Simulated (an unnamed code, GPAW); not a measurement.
# 1,4-phenylene between two Ir chains: relaxation, then transmission at several levels, part 3 of 4

How well does 1,4-phenylene between two Ir chains conduct once its atoms have relaxed, and how much do cheaper levels lose?

GPAW 26.7.0 and the unnamed code; unnamed-code plane waves; relaxation of the junction with the lead ends held; PAW set soft_1 (the session's first sound run).

So far. Step 2 (Relaxing the atoms): The relaxation lowered the energy of the cell by 1.48 eV.

### 3. Plane waves, PBE (continued)

Level of this step: unnamed-code plane waves; Landauer transmission by layers, zero bias; PAW set soft_1 (unnamed code).

Electrostatic potential energy in the ca plane at fractional y = 0.491, with atoms of Ir and C and H within 0.2 Å of it. With pseudopotentials it is smooth inside the atoms' cores, unlike the true potential.

Ten even steps from '0' (-65 eV) to '9' (2 eV), each cell a mean:
```
99999999999999999999999999999999999999999999
99999999999999999999999999999999999999999999
99999999999999999999999999999999999999999999
99999999999999999999999999999999999999999999
99999999999999999999999999999999999999999999
99999999999999999999999999999999999999999999
99999999999999997899998789999999999999999999
99999999999999984689996479999999999999999999
99999999999999997447744689999999999999999999
99999998754689995104400589986557899999998777
89998997300158876336633578861002799889985212
78643576100048622688886325850001686446872000
77200057411268500589986104873113761001673000
86100048876899755567865557998778850001687545
98521379999999986114511589999999974114799989
99877899999999996214511589999999998778999999
99999999999999985578875589999999999999999999
99999999999999985699997579999999999999999999
99999999999999999999999999999999999999999999
99999999999999999999999999999999999999999999
99999999999999999999999999999999999999999999
99999999999999999999999999999999999999999999
99999999999999999999999999999999999999999999
99999999999999999999999999999999999999999999
```
Columns run along c (16.0 Å, from fractional 0.33 to 0.72 of the cell; values clipped at the 3rd and 97th percentile), rows up along a (10.8 Å). Atoms in or near the plane, at fractional coordinates: Ir at (0.36, 0.44), Ir at (0.41, 0.52), C at (0.46, 0.48), H at (0.47, 0.68), H at (0.47, 0.28), C at (0.48, 0.59), C at (0.48, 0.37), C at (0.52, 0.59), C at (0.52, 0.37), H at (0.53, 0.68), H at (0.53, 0.28), C at (0.54, 0.48), Ir at (0.59, 0.52), Ir at (0.64, 0.44) and more.

T at the Fermi level is 0.764 of 6 open channels a spin, without spin-orbit coupling, which is large for these atoms.

### 4. GPAW, dzp

The script solves lead and junction separately, takes H and S in the orbital basis, and joins semi-infinite leads through their self-energies; the dzp basis is the working standard.

This step: GPAW LCAO, PAW setups; Landauer transmission from Green's functions with principal layers (ASE), zero bias (GPAW 26.7.0).

The input, run.py:

```python
import json
import numpy as np
from ase import Atoms
from ase.transport.calculators import TransportCalculator
from gpaw import GPAW, FermiDirac
from gpaw.lcao.tools import get_lcao_hamiltonian
from scipy.linalg import eigh

# The junction with lead layers at both ends, along the third cell vector
device = Atoms(
    ['Ir', 'Ir', 'Ir', 'Ir', 'Ir', 'Ir', 'Ir', 'Ir', 'C', 'H', 'H', 'C', 'C', 'C', 'C', 'H', 'H', 'C', 'Ir', 'Ir', 'Ir', 'Ir', 'Ir', 'Ir', 'Ir', 'Ir'],
    positions=[
        [5.39909, 4.50000, 1.15000],
        [5.39909, 4.50000, 3.45000],
        [5.39909, 4.50000, 5.75000],
        [5.39909, 4.50000, 8.05000],
        [5.39909, 4.50000, 10.35000],
        [5.39909, 4.50000, 12.65000],
        [4.76249, 4.48238, 14.99690],
        [5.59665, 4.49559, 17.18576],
        [5.18256, 4.48609, 19.25529],
        [7.35675, 4.55254, 19.56724],
        [3.02318, 4.41996, 19.55224],
        [6.37487, 4.52224, 20.04924],
        [3.99383, 4.44909, 20.05060],
        [6.37392, 4.52204, 21.46475],
        [3.99274, 4.44877, 21.45876],
        [7.35535, 4.55160, 21.94785],
        [3.02150, 4.41833, 21.95594],
        [5.17983, 4.48613, 22.25624],
        [5.59278, 4.50428, 24.32341],
        [4.76387, 4.46937, 26.51267],
        [5.39909, 4.50000, 28.85965],
        [5.39909, 4.50000, 31.15965],
        [5.39909, 4.50000, 33.45965],
        [5.39909, 4.50000, 35.75965],
        [5.39909, 4.50000, 38.05965],
        [5.39909, 4.50000, 40.35965]],
    cell=[[10.79818, 0.0, 0.0], [0.0, 9.0, 0.0], [0.0, 0.0, 41.50965]],
    pbc=True)

# One principal layer of the lead: the first 5 atoms of the device
lead = Atoms(
    ['Ir', 'Ir', 'Ir', 'Ir', 'Ir'],
    positions=[
        [5.39909, 4.50000, 1.15000],
        [5.39909, 4.50000, 3.45000],
        [5.39909, 4.50000, 5.75000],
        [5.39909, 4.50000, 8.05000],
        [5.39909, 4.50000, 10.35000]],
    cell=[[10.79818, 0.0, 0.0], [0.0, 9.0, 0.0], [0.0, 0.0, 11.5]],
    pbc=True)

settings = dict(mode='lcao', basis='dzp', xc='PBE', h=0.2,
                occupations=FermiDirac(0.1), maxiter=250,
                mixer=dict(beta=0.1, nmaxold=8, weight=100.0),
                convergence=dict(density=0.0001))
energies = np.arange(-2, 2 + 1e-9, 0.025)
eta = 0.0001
n1, n2 = 1, 1
# k and -k transmit alike, so half of the mesh across the current serves
mesh = [(i, j) for i in range(n1) for j in range(n2) if (i, j) <= (-i % n1, -j % n2)]
weights = np.array([1 if (i, j) == (-i % n1, -j % n2) else 2 for i, j in mesh]) / (n1 * n2)


def ground_state(atoms, size, txt):
    atoms.calc = GPAW(kpts={'size': size, 'gamma': True}, symmetry={'tolerance': 1e-3}, txt=txt, **settings)
    atoms.get_potential_energy()
    return atoms.calc.get_fermi_level()


def blocks(atoms, fermi, points, nz, cells):
    """H - E_F S and S between cell 0 and the cells above it, at each point across the current."""
    kz = np.arange(nz) / nz
    calc = atoms.calc.fixed_density(kpts=[(*k, z) for k in points for z in kz], symmetry='off', txt=None)
    H, S = get_lcao_hamiltonian(calc)
    H = (H - fermi * S).reshape(len(H), len(points), nz, *S.shape[1:])
    S = S.reshape(H.shape[1:])
    phases = [np.exp(-2j * np.pi * kz * R) / nz for R in cells]
    return [(np.einsum('skzij,z->ksij', H, p), np.einsum('kzij,z->kij', S, p)) for p in phases]


def pair(a, b):
    return np.block([[a, b], [b.T.conj(), a]])


def count_channels(h, s, cells, nk=240):
    """Half the number of times that the lead's bands cross each energy, unfolded to its shortest repeat."""
    b = len(h) // cells
    bands = []
    for k in (np.arange(nk + 1) + 0.5) / nk:
        hk, sk = h[:b, :b].copy(), s[:b, :b].copy()
        for R in range(1, cells):
            phase, block = np.exp(2j * np.pi * k * R), slice(R * b, (R + 1) * b)
            hk += h[:b, block] * phase + (h[:b, block] * phase).T.conj()
            sk += s[:b, block] * phase + (s[:b, block] * phase).T.conj()
        w, u = eigh(sk)
        x = u[:, w > 1e-5] / w[w > 1e-5]**0.5  # drop near-dependent combinations
        bands.append(np.r_[eigh(x.T.conj() @ hk @ x, eigvals_only=True), [1e9] * (w <= 1e-5).sum()])
    below = np.array(bands)[:, :, None] < energies
    return (below[1:] != below[:-1]).sum((0, 1)) / 2


fermi_lead = ground_state(lead, (1, 1, 10), 'lead.txt')
fermi_device = ground_state(device, (1, 1, 2), 'device.txt')
T, channels, eigen, tail, misfit, shifts = [], [], [], 0.0, 0.0, []
for first in range(0, len(mesh), 164):
    points = [(i / n1, j / n2) for i, j in mesh[first:first + 164]]
    (H0k, S0k), (H1k, S1k), (H2k, _) = blocks(lead, fermi_lead, points, 5, range(3))
    [(Hk, Sk)] = blocks(device, fermi_device, points, 2, [0])
    tail = max(tail, abs(H2k).max())
    for H0, S0, H1, S1, H, S in zip(H0k, S0k, H1k, S1k, Hk, Sk):
        n = len(S0)
        # Shift the lead onto the potential of the device's first layer
        shift = ((H[:, 0, 0] - H0[:, 0, 0]) / S0[0, 0]).real.mean()
        shifts.append(shift)
        misfit = max(misfit, abs(H[:, :n, :n] - H0 - shift * S0).max())
        Tk, Ck, Ek = [], [], []
        for s in range(len(H)):
            t = s % len(H0)  # a lead without moments serves both spins
            h1, s1 = pair(H0[t] + shift * S0, H1[t] + shift * S1), pair(S0, S1)
            leads = dict(h1=h1, s1=s1, energies=energies, eta=eta, eta1=eta, eta2=eta)
            calc = TransportCalculator(h=H[s], s=S, eigenchannels=3, **leads)
            Tk.append(calc.get_transmission())
            Ek.append(np.sort(calc.eigenchannels_ne, axis=0)[::-1])
            Ck.append(count_channels(h1, s1, 10))
        T.append(Tk)
        channels.append(Ck)
        eigen.append(Ek)
T, channels = np.array(T), np.array(channels)
mean, open_channels = np.einsum('kse,k->se', T, weights), np.einsum('kse,k->se', channels, weights)

print(f'basis functions: device {len(S)}, principal layer {n}')
print(f'Fermi level: lead {fermi_lead:.4f} eV, device {fermi_device:.4f} eV; lead shifted by {np.mean(shifts):.4f} eV')
print(f'largest coupling past the next layer {tail:.2e} eV, largest misfit of the first layer {misfit:.3f} eV')
print('  E-E_F (eV)   ' + 'T (one spin)  channels')
for e, t, c in zip(energies, mean.T, open_channels.T):
    print(f'{e:10.3f}  ', *[f'{x:11.4e}' for x in t], *[f'{x:9.4f}' for x in c])

kT = 8.617333e-5 * 300
fine = np.linspace(energies[0], energies[-1], 4001)
both = np.exp(np.interp(fine, energies, np.log(np.maximum(mean.sum(0) * 2 / len(mean), 1e-30))))
fermi = lambda mu: 1 / (1 + np.exp(np.clip((fine - mu) / kT, -200, 200)))
slope = fermi(0) * (1 - fermi(0)) / kT
G = np.trapezoid(both * slope, fine) / 2
seebeck = -np.trapezoid(both * slope * fine, fine) / (2 * G * 300) * 1e6
print(f'conductance at 300 K: {G:.5g} G0 a cell; thermopower {seebeck:.4g} uV/K')
bias = [0.1, 0.2, 0.5, 1.0, 1.5, 2.0]
current = [38.74 * np.trapezoid(both * (fermi(V / 2) - fermi(-V / 2)), fine) for V in bias]
for V, I in zip(bias, current):
    print(f'current from the zero-bias T(E) at {V} V: {I:.5g} uA')
zero = abs(energies).argmin()
json.dump(dict(energies=energies.tolist(), T=mean.tolist(), channels=open_channels.tolist(), G=G, seebeck=seebeck,
               bias=bias, current=current, tail=tail, misfit=misfit, shift=np.mean(shifts), n_device=len(S), n_lead=n,
               fermi=[fermi_lead, fermi_device], energy=device.get_potential_energy(),
               moments=device.get_magnetic_moments().tolist(), mesh=mesh, weights=weights.tolist(),
               T_k=T[:, :, zero].tolist(), eigen=np.array(eigen[0]).tolist()), open('result.json', 'w'))
```

Started as:

```console
> OMP_NUM_THREADS=1 OPENBLAS_NUM_THREADS=1 python run.py
```

Numbers of over 12 decimals in the logs are rounded to 6 here.

The log of the run:

```text
basis functions: device 530, principal layer 135
Fermi level: lead -4.1327 eV, device -4.0580 eV; lead shifted by -0.0019 eV
largest coupling past the next layer 1.48e-06 eV, largest misfit of the first layer 0.082 eV
  E-E_F (eV)   T (one spin)  [channel counts left out]
    -2.000    1.2858e+00
    -1.975    1.3509e+00
    -1.950    1.4106e+00
    -1.925    1.4615e+00
    -1.900    1.5006e+00
    -1.875    1.5273e+00
    -1.850    1.5360e+00
    -1.825    1.5327e+00
    -1.800    1.5173e+00
    -1.775    1.4923e+00
    -1.750    1.4605e+00
    -1.725    1.4254e+00
    -1.700    1.3881e+00
    -1.675    1.3512e+00
    -1.650    1.3159e+00
    -1.625    1.2830e+00
[...]
1.825    4.0887e-02
     1.850    3.7918e-02
     1.875    3.4774e-02
     1.900    3.1344e-02
     1.925    2.7179e-02
     1.950    2.3679e-02
     1.975    2.2917e-02
     2.000    2.2281e-02
conductance at 300 K: 0.90031 G0 a cell; thermopower 7.93 uV/K
current from the zero-bias T(E) at 0.1 V: 7.0133 uA
current from the zero-bias T(E) at 0.2 V: 14.308 uA
current from the zero-bias T(E) at 0.5 V: 37.895 uA
current from the zero-bias T(E) at 1.0 V: 63.316 uA
current from the zero-bias T(E) at 1.5 V: 72.446 uA
current from the zero-bias T(E) at 2.0 V: 83.739 uA
```

This step gave:

```yaml
conductance: 0.9003 G₀
largest_coupling_past_the_next_principal_layer: 1.48e-6 eV
largest_misfit_of_the_first_principal_layer: 0.08155 eV
shift_that_aligns_the_lead: -0.001945 eV
basis_functions_of_the_junction: 530
basis_functions_of_a_principal_layer: 135
transmission_at_the_fermi_level_one_spin: 0.8921
```

One spin. The transmission, zone mean by energy, zero at the Fermi level:

```
energy (eV)  transmission, zone mean
     -2.000                     1.29
     -1.900                     1.50
     -1.850                     1.54
     -1.800                     1.52
     -1.700                     1.39
     -1.600                     1.25
     -1.500                     1.17
     -1.450                     1.35
     -1.400                     1.04
     -1.300                     1.02
     -1.200                    0.979
     -1.100                    0.913
     -1.000                    0.771
     -0.900                    0.500
     -0.800                    0.266
     -0.700                    0.171
     -0.600                    0.144
     -0.500                    0.159
     -0.400                    0.271
     -0.300                    0.765
     -0.200                     1.03
     -0.150                     1.04
     -0.100                     1.03
      0.000                    0.892
      0.100                    0.975
      0.200                     1.05
      0.250                     1.05
      0.300                     1.04
      0.400                    0.844
      0.500                    0.522
      0.600                    0.307
      0.700                    0.200
      0.800                    0.144
      0.900                    0.114
      1.000                    0.102
      1.100                   0.0950
      1.200                   0.0895
      1.300                   0.0842
      1.400                   0.0784
      1.500                   0.0715
      1.600                   0.0635
      1.700                   0.0542
      1.800                   0.0437
      1.900                   0.0313
      2.000                   0.0223
```

Not self-consistent under bias; the bias window is split evenly. Current through one cell, from the zero-bias transmission against bias:

```
bias (V)  current through one cell, from the zero-bias transmission (μA)
   0.100                                                            7.01
   0.200                                                            14.3
   0.500                                                            37.9
   1.000                                                            63.3
   1.500                                                            72.4
   2.000                                                            83.7
```

Table of transmission of the three most open eigenchannels by energy, zero at the Fermi level:

```
energy (eV)  channel 1  channel 2  channel 3
     -2.000      0.816      0.470     6.4e-6
     -1.900      0.980      0.520     1.9e-5
     -1.800      0.965      0.552     3.5e-5
     -1.700      0.821      0.567     5.3e-5
     -1.600      0.682      0.571     7.8e-5
     -1.500      0.607      0.567     1.8e-4
     -1.400      0.552      0.483     3.7e-4
     -1.300      0.518      0.504     5.2e-4
     -1.200      0.510      0.468     6.1e-4
     -1.100      0.472      0.440     5.3e-4
     -1.000      0.391      0.379     5.0e-4
     -0.900      0.270      0.228     8.8e-4
     -0.800      0.161      0.100    0.00244
     -0.700      0.109     0.0537    0.00478
     -0.600     0.0963     0.0372    0.00621
     -0.500      0.119     0.0286    0.00688
     -0.400      0.235     0.0219    0.00797
     -0.300      0.731     0.0199    0.00970
     -0.200      0.995     0.0296    0.00814
     -0.100      0.971     0.0514    0.00479
      0.000      0.827     0.0610    0.00341
      0.100      0.914     0.0574    0.00242
      0.200      0.996     0.0554     9.2e-4
      0.300      0.982     0.0577     4.8e-4
      0.400      0.782     0.0611     2.7e-4
      0.500      0.457     0.0643     1.7e-4
      0.600      0.241     0.0662     1.1e-4
      0.700      0.133     0.0665     6.6e-5
      0.800     0.0802     0.0642     4.0e-5
      0.900     0.0624     0.0520     2.0e-5
      1.000     0.0663     0.0361     1.5e-5
      1.100     0.0686     0.0265     1.2e-5
      1.200     0.0693     0.0202     9.1e-6
      1.300     0.0683     0.0160     6.8e-6
      1.400     0.0655     0.0129     4.9e-6
      1.500     0.0610     0.0106     3.3e-6
      1.600     0.0549    0.00859     1.9e-6
      1.700     0.0475    0.00666     9.3e-7
      1.800     0.0393    0.00442     2.8e-7
      1.900     0.0300    0.00135     1.6e-8
      2.000     0.0223    8.2e-11    6.2e-11
```

At the Fermi level T is 0.892 against 0.764 in plane waves. Couplings past the next layer reach 1.5e-6 eV, small enough to drop; the matrix elements of the cell's first layer differ from the bulk lead's by up to 0.082 eV. That layer keeps its own values in the calculation, and only beyond it is the lead taken as perfect. The Fermi levels of lead and junction count from different zeros of potential, one for each periodic cell; with both set to zero, the small remaining shift is what aligns them. Without spin-orbit coupling, which is large for these atoms, channel counts and T are those of the scalar-relativistic bands. By hand: G = 0.9003 × 77.48 μS = 69.8 μS, a resistance of 14.3 kΩ; at 0.1 V a linear junction would pass 6.98 μA, and the integral over the bias window gives 7.01 μA.

### 5. GPAW, szp: basis = "szp(dzp)"

One radial function a shell plus polarisation makes the matrices smaller; the question is what that costs.

Changes to run.py since step 4:

```diff
@@ -53,3 +53,3 @@
 
-settings = dict(mode='lcao', basis='dzp', xc='PBE', h=0.2,
+settings = dict(mode='lcao', basis='szp(dzp)', xc='PBE', h=0.2,
                 occupations=FermiDirac(0.1), maxiter=250,
```

The log of the run:

```text
basis functions: device 310, principal layer 75
Fermi level: lead -3.8498 eV, device -3.9214 eV; lead shifted by -0.0033 eV
largest coupling past the next layer 1.48e-06 eV, largest misfit of the first layer 0.086 eV
  E-E_F (eV)   T (one spin)  [channel counts left out]
    -2.000    1.2799e+00
    -1.975    1.2525e+00
    -1.950    1.2391e+00
[...]
1.975    1.5749e-02
     2.000    1.5442e-02
conductance at 300 K: 0.8413 G0 a cell; thermopower 9.894 uV/K
current from the zero-bias T(E) at 0.1 V: 6.5651 uA
current from the zero-bias T(E) at 0.2 V: 13.44 uA
current from the zero-bias T(E) at 0.5 V: 36.143 uA
current from the zero-bias T(E) at 1.0 V: 56.878 uA
current from the zero-bias T(E) at 1.5 V: 62.879 uA
current from the zero-bias T(E) at 2.0 V: 69.748 uA
```

This step gave:

- conductance: 0.8413 G₀
- largest misfit of the first principal layer: 0.08634 eV
- shift that aligns the lead: -0.003278 eV
- basis functions of the junction: 310
- basis functions of a principal layer: 75
- transmission at the Fermi level (one spin): 0.8261

The conductance, 0.841 G₀, lies 6.6 % below that of the dzp run.

### 6. Minimal basis

The minimal basis is the cheapest rung: no second zeta and no polarisation.

Changes to run.py since step 5:

```diff
@@ -53,3 +53,3 @@
 
-settings = dict(mode='lcao', basis='szp(dzp)', xc='PBE', h=0.2,
+settings = dict(mode='lcao', basis='sz(dzp)', xc='PBE', h=0.2,
                 occupations=FermiDirac(0.1), maxiter=250,
```

The log of the run:

```text
basis functions: device 220, principal layer 60
Fermi level: lead -3.8593 eV, device -3.9513 eV; lead shifted by -0.0013 eV
largest coupling past the next layer 1.47e-06 eV, largest misfit of the first layer 0.053 eV
  E-E_F (eV)   T (one spin)  channels
    -2.000    8.1935e-01    4.0000
    -1.975    7.8605e-01    4.0000
    -1.950    7.5602e-01    4.0000
[...]
1.975    1.4508e-02    1.0000
     2.000    1.4243e-02    1.0000
conductance at 300 K: 0.80391 G0 a cell; thermopower 12.19 uV/K
current from the zero-bias T(E) at 0.1 V: 6.2753 uA
current from the zero-bias T(E) at 0.2 V: 12.853 uA
current from the zero-bias T(E) at 0.5 V: 34.894 uA
current from the zero-bias T(E) at 1.0 V: 53.671 uA
current from the zero-bias T(E) at 1.5 V: 58.741 uA
current from the zero-bias T(E) at 2.0 V: 64.041 uA
```

Numbers from this step:

```yaml
conductance: 0.8039 G₀
largest_coupling_past_the_next_principal_layer: 1.47e-6 eV
largest_misfit_of_the_first_principal_layer: 0.05348 eV
shift_that_aligns_the_lead: -0.001347 eV
basis_functions_of_the_junction: 220
basis_functions_of_a_principal_layer: 60
transmission_at_the_fermi_level_one_spin: 0.7868
```

The conductance, 0.804 G₀, lies 11 % below that of the dzp run.

### 7. LDA in the dzp basis: xc = "LDA"

Back in the dzp basis, the functional changes from PBE to LDA, to set the spread between functionals beside that between bases.

Changes to run.py since step 6:

```diff
@@ -53,3 +53,3 @@
 
-settings = dict(mode='lcao', basis='sz(dzp)', xc='PBE', h=0.2,
+settings = dict(mode='lcao', basis='dzp', xc='LDA', h=0.2,
                 occupations=FermiDirac(0.1), maxiter=250,
```

The log of the run:

```text
basis functions: device 530, principal layer 135
Fermi level: lead -4.4280 eV, device -4.3426 eV; lead shifted by 0.0004 eV
largest coupling past the next layer 1.53e-06 eV, largest misfit of the first layer 0.084 eV
  E-E_F (eV)   T (one spin)  channels
    -2.000    1.3003e+00    4.0000
    -1.975    1.3656e+00    4.0000
    -1.950    1.4245e+00    4.0000
[...]
1.975    2.2806e-02    1.0000
     2.000    2.2237e-02    1.0000
conductance at 300 K: 0.94444 G0 a cell; thermopower 6.336 uV/K
current from the zero-bias T(E) at 0.1 V: 7.3459 uA
current from the zero-bias T(E) at 0.2 V: 14.896 uA
current from the zero-bias T(E) at 0.5 V: 38.615 uA
current from the zero-bias T(E) at 1.0 V: 63.648 uA
current from the zero-bias T(E) at 1.5 V: 72.694 uA
current from the zero-bias T(E) at 2.0 V: 84.785 uA
```

This step gave:

```yaml
conductance: 0.9444 G₀
largest_coupling_past_the_next_principal_layer: 1.53e-6 eV
largest_misfit_of_the_first_principal_layer: 0.08354 eV
shift_that_aligns_the_lead: 3.98e-4 eV
basis_functions_of_the_junction: 530
basis_functions_of_a_principal_layer: 135
transmission_at_the_fermi_level_one_spin: 0.9383
```

The conductance, 0.944 G₀, lies 4.9 % above that of the dzp run.

[end of part 3 of 4]

[Logs are printed without paths, hosts, clocks, repeated set-up lines and the standing remarks that a program may print on its own settings, such as how far it seeks lower states.]

[Hosts, paths, dates, database ids (printed as entryN), source tags and the programs' standing remarks are cut or masked in the printed files.]
